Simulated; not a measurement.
Level of theory: DFT PBE, scalar-relativistic, plane waves, PAW. All cells share a 420 eV cutoff and Γ-centred k meshes spaced at most about 0.3 Å⁻¹ (about 0.25 or finer for metals, 2π included). No spin polarisation.

Each guess is relaxed in cell and atoms at zero pressure, on a coarse mesh first where it starts far from rest and then on a converged one. The steps can't lower the symmetry of the start, but it can rise. Energies are static (0 K, no zero-point motion).

Two unrelaxed guesses for Sn3H:

Guess 1.

```yaml
crystal:
  lattice:
    - [4.62716, 0.00000, 0.00000]
    - [0.00000, 4.62716, 0.00000]
    - [0.00000, 0.00000, 4.62716]
  atoms:
    - { symbol: Sn, position: [0.00000, 0.50000, 0.50000] }
    - { symbol: Sn, position: [0.50000, 0.00000, 0.50000] }
    - { symbol: Sn, position: [0.50000, 0.50000, 0.00000] }
    - { symbol: H, position: [0.00000, 0.00000, 0.00000] }
```

Guess 2.

```yaml
crystal:
  lattice:
    - [-2.86021, 2.86021, 2.86021]
    - [2.86021, -2.86021, 2.86021]
    - [2.86021, 2.86021, -2.86021]
  atoms:
    - { symbol: Sn, position: [0.00000, 0.50000, 0.50000] }
    - { symbol: Sn, position: [0.50000, 0.00000, 0.50000] }
    - { symbol: Sn, position: [0.50000, 0.50000, 0.00000] }
    - { symbol: H, position: [0.00000, 0.00000, 0.00000] }
```

Task: Where do they end, and which end is lower?

Result: Guess 1 ends lower, by 50 meV/atom. Guess 1: Pm-3m at 24.8 Å³/atom → Pm-3m (Cu3Au (L1_2) type) at 23.1 Å³/atom; Guess 2: Im-3m at 23.4 Å³/atom → Im-3m at 26.2 Å³/atom. Counting Sn atoms around H (those within 1.25 times the shortest such distance or 1.15 times the sum of covalent radii; the shortest distance is added where it is long for a bond), the end of guess 1 has H 12 from 3.2 Å and the end of guess 2 has H 6 from 3.0 Å. End of guess 1. Conventional cell: a = 4.523 Å. Around Sn lie 4 H at 3.20 Å and 8 Sn at 3.20 Å; H is surrounded by 12 Sn at 3.20 Å (long contacts). End of guess 2. Conventional cell: a = 5.939 Å. Around Sn lie 2 H at 2.97 Å and 4 Sn at 2.97 Å; around H lie 6 Sn at 2.97 Å (long contacts).

Ends held by symmetry can be saddle points. Neither end is the lowest form computed: that has space group P-6m2 (No. 187) and lies 207 meV/atom below the better end. Even the lowest of the cells shown lies +0.51 eV/atom against the elements. With hydrogen, zero-point motion can shift such differences by 10 meV/atom or more. Some structure types and database cells were kept out of the candidates from the start, so a known form may be missing.
